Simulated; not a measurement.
TcS2:

```xyz
3
Lattice="3.1417 -1.9259 0.0000 3.1417 1.9259 0.0000 -0.0031 0.0000 4.4305" Properties=species:S:1:pos:R:3 pbc="T T T"
Tc    0.0000    0.0000    0.0000
S     4.3215    0.0000    1.2800
S     1.9588    0.0000    3.1505
```

The cell comes from a database or a generator and needn't be the stable form of this composition.

Base run:

```yaml
Program: an electronic-structure code
Functional: PBE
Potentials_or_basis: built-in PAW earlier set
Cutoff: "500 eV (not typed: the program's choice for these potentials)"
k_mesh: 6 × 6 × 4
Occupations: gaussian, width 0.05 eV
Spin: no spin polarisation
Hubbard_terms: Tc d U = 8 eV
```

Its results: band gap on the k mesh none (metal or under the smearing width); pressure 3.3 GPa; largest force 1.298 eV/Å.

The run is repeated on the same cell with these changes: spin from no spin polarisation to collinear spin, ferromagnetic start; hubbard terms from Tc d U = 8 eV to Tc d U = 6 eV. What comes out?

Band gap on the k mesh none (metal or under the smearing width); pressure 10.7 GPa; net moment 3.01 μB per cell; site moments Tc +2.65; S -0.20 μB; largest force 1.432 eV/Å.

Several settings changed at once, so the effect can't be laid on one alone.

Caveats: forces of over 1 eV/Å show positions far from the minimum, so gaps and moduli don't describe the material at rest; U without spin polarisation on a metal has little footing (some runs); the magnetic or orbital state may not be the lowest (some runs).

Timing: of two timed runs behind this (PBE+U single point; inputs of 3 atoms), the shorter took 5.3 s of wall time and the longer 7.3 s, on 2 threads of Arm Neoverse V1. Launch command: `dft run input.yaml --threads 2 --pin off --max-ram 5632MiB --backend cpu --events-out ev --progress --plain --runs-dir out`. The hosts were shared with other jobs. The program was a development build.
